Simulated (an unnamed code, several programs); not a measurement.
CdSnAs₂, ordered on the wurtzite lattice (P3m1) with 4 atoms a cell, relaxed with r2SCAN in the unnamed code (plane waves, PAW): it is trigonal, P3m1 (No. 156); a = 4.330 Å, c = 7.076 Å in the conventional setting, 28.72 Å³ an atom. Cd is surrounded by 4 As at 2.58–2.78 Å; Sn is surrounded by 4 As at 2.56–2.73 Å; As is surrounded by 3 Sn at 2.73 Å and 1 Cd at 2.78 Å; As is surrounded by 1 Sn at 2.56 Å and 3 Cd at 2.58 Å. The cell was then scaled with its shape and fractional coordinates held, which makes it stiffer than a relaxed compression. These are computed values for a spin-unpolarised cell that may be hypothetical; none is a measurement.

```tsv
V (Å³/atom)	E (meV/atom)
27.001	19.48
27.862	4.57
28.724	0.00
30.447	15.70
```

(1) Pass a cubic E = c₀ + c₁u + c₂u² + c₃u³, with u = V − 28.509 Å³, through these points.

(2) Where is the minimum, and what bulk modulus follows?

(3) Predict the energy and the pressure at the withheld volume, 29.586 Å³.

## Answers

(1) c₀ = 0.25, c₁ = -2.497, c₂ = 6.187, c₃ = -0.4056 (meV and Å³).

(2) dE/du = 0 at u = +0.206, so V₀ = 28.71 Å³. B = V₀ d²E/dV² = 28.71 × (2c₂ + 6c₃u) = 28.71 × 11.872 = 341 meV/Å³, and 1 meV/Å³ is 0.16022 GPa: 55 GPa. A third-order Birch-Murnaghan fit to all five points gives 28.72 Å³ and 54 GPa.

(3) With u = +1.077: E ≈ 4.23 meV and P = −dE/dV ≈ -1.51 GPa. The run gives 4.16 meV and, from its stress, -1.50 GPa.

Cost: 5 of the runs behind this (r2SCAN single point; inputs of 4 atoms) needed 9.2 to 11 s of wall time each (median 11 s), on 2 threads of Arm Neoverse V2. Launch command: `dft run input.yaml --threads 2 --pin off --max-ram 2764MiB --backend cpu --events-out ev --progress --plain --runs-dir out`. The hosts were shared with other jobs. The unnamed code was a development build.
